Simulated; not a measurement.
Method: DFT PBE, scalar-relativistic, plane waves, PAW. Several structures of MgNi2Se3 were relaxed, and the powder pattern of one of them was computed from 10° to 70° in 2θ (λ = 1.5406 Å; lines under 1 % are left out).

Cu Kα1 powder pattern (kinematic, no thermal factors).
| 2θ (°) | relative intensity |
| --- | --- |
| 10.56 | 30 |
| 21.22 | 6 |
| 27.19 | 3 |
| 29.25 | 3 |
| 31.64 | 100 |
| 32.07 | 1 |
| 38.42 | 6 |
| 42.53 | 73 |
| 47.02 | 3 |
| 48.05 | 59 |
| 49.35 | 4 |
| 51.81 | 9 |
| 53.09 | 3 |
| 56.90 | 11 |
| 58.68 | 17 |
| 58.95 | 2 |
| 63.13 | 1 |
| 66.09 | 19 |
| 66.60 | 1 |
| 67.06 | 4 |
| 67.87 | 5 |

Question: Which structure gives it?
A.

```cif
data_structure
_symmetry_space_group_name_H-M 'P-3m1'
_symmetry_Int_Tables_number 164
_cell_length_a 3.6928
_cell_length_b 3.6928
_cell_length_c 8.8501
_cell_angle_alpha 90.000
_cell_angle_beta 90.000
_cell_angle_gamma 120.000
_cell_volume 104.52
loop_
_atom_site_label
_atom_site_type_symbol
_atom_site_symmetry_multiplicity
_atom_site_Wyckoff_symbol
_atom_site_fract_x
_atom_site_fract_y
_atom_site_fract_z
_atom_site_occupancy
Mg1 Mg 1 a 0.00000 0.00000 0.00000 1
Ni1 Ni 2 d 0.66667 0.33333 0.33814 1
Se1 Se 2 d 0.33333 0.66667 0.19314 1
Se2 Se 1 b 0.00000 0.00000 0.50000 1
```

B.

```cif
data_structure
_symmetry_space_group_name_H-M 'I4/mmm'
_symmetry_Int_Tables_number 139
_cell_length_a 3.6641
_cell_length_b 3.6641
_cell_length_c 15.3923
_cell_angle_alpha 90.000
_cell_angle_beta 90.000
_cell_angle_gamma 90.000
_cell_volume 206.66
loop_
_atom_site_label
_atom_site_type_symbol
_atom_site_symmetry_multiplicity
_atom_site_Wyckoff_symbol
_atom_site_fract_x
_atom_site_fract_y
_atom_site_fract_z
_atom_site_occupancy
Mg1 Mg 2 b 0.50000 0.50000 0.00000 1
Ni1 Ni 4 e 0.50000 0.50000 0.33333 1
Se1 Se 2 a 0.00000 0.00000 0.00000 1
Se2 Se 4 e 0.50000 0.50000 0.17797 1
```

C.

```cif
data_structure
_symmetry_space_group_name_H-M 'P6_3/mmc'
_symmetry_Int_Tables_number 194
_cell_length_a 3.7837
_cell_length_b 3.7837
_cell_length_c 16.7331
_cell_angle_alpha 90.000
_cell_angle_beta 90.000
_cell_angle_gamma 120.000
_cell_volume 207.46
loop_
_atom_site_label
_atom_site_type_symbol
_atom_site_symmetry_multiplicity
_atom_site_Wyckoff_symbol
_atom_site_fract_x
_atom_site_fract_y
_atom_site_fract_z
_atom_site_occupancy
Mg1 Mg 2 a 0.00000 0.00000 0.50000 1
Ni1 Ni 4 e 0.00000 0.00000 0.82853 1
Se1 Se 4 f 0.33333 0.66667 0.90097 1
Se2 Se 2 c 0.33333 0.66667 0.25000 1
```

Answer: C. Its strongest line, at 2θ = 31.64°, has d = λ/(2 sin θ) = 2.825 Å and is the (1 0 3) reflection of the conventional P6_3/mmc cell with a = 3.784 Å, c = 16.733 Å. The others have their strongest lines at 34.6° (A); 34.6° (B).

The cells needn't be stable.
